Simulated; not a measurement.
Method: DFT PBE, scalar-relativistic, plane waves, PAW. All cells share a 420 eV cutoff and Γ-centred k meshes spaced at most about 0.3 Å⁻¹ (about 0.25 or finer for metals, 2π included). No spin polarisation.

Each guess is relaxed in cell and atoms at zero pressure, on a coarse mesh first where it starts far from rest and then on a converged one. The steps can't lower the symmetry of the start, but it can rise. Energies are static (0 K, no zero-point motion).

Two unrelaxed guesses for ZnCd2O3:

A.

Space group P3m1 (No. 156). a = 3.486 Å, b = 3.486 Å, c = 8.538 Å, α = 90.00°, β = 90.00°, γ = 120.00°
```csv
atom,site,symmetry,x,y,z
Zn,1a,3m.,0.0000,0.0000,0.3333
Cd,1b,3m.,0.3333,0.6667,0.0000
Cd,1c,3m.,0.6667,0.3333,0.6667
O,1c,3m.,0.6667,0.3333,0.9167
O,1a,3m.,0.0000,0.0000,0.5833
O,1b,3m.,0.3333,0.6667,0.2500
```

B.

Space group P-3m1 (No. 164). a = 3.486 Å, b = 3.486 Å, c = 8.538 Å, α = 90.00°, β = 90.00°, γ = 120.00°
```
atom  site  symmetry       x       y       z
  Zn    1a      -3m. 0.0000  0.0000  0.0000
  Cd    2d       3m. 0.3333  0.6667  0.6667
   O    2d       3m. 0.6667  0.3333  0.8333
   O    1b      -3m. 0.0000  0.0000  0.5000
```

Question: Where do they end, and which end is lower?

Answer: A ends lower, by 31 meV/atom. A: P3m1 at 15.0 Å³/atom → P3m1 at 15.3 Å³/atom; B: P-3m1 at 15.0 Å³/atom → P-3m1 at 12.4 Å³/atom. Counting O atoms around Cd and Zn (those within 1.25 times the shortest such distance or 1.15 times the sum of covalent radii, 1.27 where that leaves under three), the end of A has Zn 4, Cd 4 and the end of B has Zn 6, Cd 6. End of A. Conventional cell: a = 3.483 Å, c = 8.722 Å. Zn is surrounded by 1 O at 1.96 Å and 3 O at 2.09 Å; Cd on its first site is surrounded by 4 O at 2.20–2.22 Å; O on its first site has 4 Cd at 2.20 Å; 3 more sites not described. End of B. Conventional cell: a = 3.259 Å, c = 8.067 Å. Zn is surrounded by 6 O at 2.21 Å; Cd is surrounded by 6 O at 2.36–2.37 Å; O on a site of symmetry 3m is surrounded by 3 Zn at 2.21 Å and 3 Cd at 2.37 Å; 1 more site not described.

Ends held by symmetry can be saddle points. Neither end is the lowest form computed: that has Zn and Cd ordered on zinc blende sites, space group I-4m2 (No. 119) and lies 22 meV/atom below the better end. Some types were kept out of the candidates beforehand, so the set may lack a known form.
